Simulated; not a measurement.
Notes on a calculation: EuN, relaxed from a WC-type start to space group Amm2 (read at 0.02 Å)

Computed with an electronic-structure code (plane waves, PAW, 420 eV cutoff): PBE+U (U_eff = 6 eV on Eu 4f), scalar-relativistic, collinear spin, 10×10×10 k-mesh, Gaussian smearing of 0.05 eV. The datasets are the program's generated set soft_2.

This is a trial structure; measured cells of the compound in the Crystallography Open Database are in space group Fm-3m (rock salt).

The first cell:

```xyz
2
Lattice="3.3164 0.0000 0.0000 -1.6582 2.8721 0.0000 0.0000 0.0000 3.2366" Properties=species:S:1:pos:R:3 pbc="T T T"
Eu    0.0000    0.0000    0.0000
N     1.6582    0.9574    1.6183
```

Moments typed, the run going on from the state of an earlier one (μB, in the order of the atoms): 6.0, 0.0.

The steps in volume:

```tsv
run	level	k-mesh	kind	V (Å³/atom)	P (GPa)	E − E(final) (meV/atom)	gap on the mesh (eV)	largest moment (μB)
1	PBE+U	10×10×10	fixed cell	15.41	4.0	69.7	metal	6.05
2	PBE+U	10×10×10	shape and atoms relaxed, volume fixed	15.41	5.1	11.5	metal	6.02
3	PBE+U	10×10×10	shape and atoms relaxed, volume fixed	15.94	1.4	1.0	metal	6.07
4	PBE+U	10×10×10	shape and atoms relaxed, volume fixed	16.16	0.1	0.0	metal	6.09
```

At this volume the pressure is 0.09 GPa.

The final structure (symmetry read at 0.01 Å). It takes space group Amm2 (No. 38, orthorhombic). The conventional cell has a = 3.129 Å, b = 3.436 Å, c = 6.013 Å, α = 90.00°, β = 90.00°, γ = 90.00°. Eu (site symmetry mm2) has 6 N at 2.50 to 2.55 Å as nearest neighbours. N (site symmetry mm2) is surrounded by 6 Eu at 2.50 to 2.55 Å. (Neighbours are counted to 15 % beyond the shortest distance.)

- Of 4 converged starts of the open shells, 3 reached the lowest state found; the highest ended 33 meV/atom above it.
- Among 6 magnetic starts the lowest energy, to 0.5 meV/atom, came from: ferromagnetic; small parallel starting moments. The next state (antiferromagnetic, doubled cell, propagation vector (0, 1/2, 0)) lies 2.4 meV/atom higher.
- At the final geometry the gap, band path included, is zero (metallic) and the site spin moments are Eu 6.09; N -0.28 μB.
- The runs in the table took roughly 4 core-minutes.

**Reading the result.**

Formal charges Eu³⁺, N³⁻ leave Eu³⁺ with an open 4f⁶ shell. The run still finds no gap: within 0.1 eV of the Fermi level the projected states are 77 % Eu 4f, 17 % N 2p.

Bader charges against formal ones: Eu +1.66 (+3), N −1.66 (−3). The cations give up 55 % of the formal charge; Bader charges stay under formal ones because the anions' density reaches into the cations' basins, the more so the higher the formal charge and the softer the anion.

With a Hubbard U or exact exchange the result depends on the state in which the open shell ends, and a lower one can't be excluded. No spin–orbit coupling, a notable omission for heavy elements. Site moments are of spin, integrated over atomic spheres. For an f⁶ shell, the formal count of Eu here, Hund's rules give L = S = 3 and J = 0, a non-magnetic ion. Spin-polarised DFT, with or without U, favours a large spin moment instead, a known failure, so moments and magnetic energies here aren't predictions.
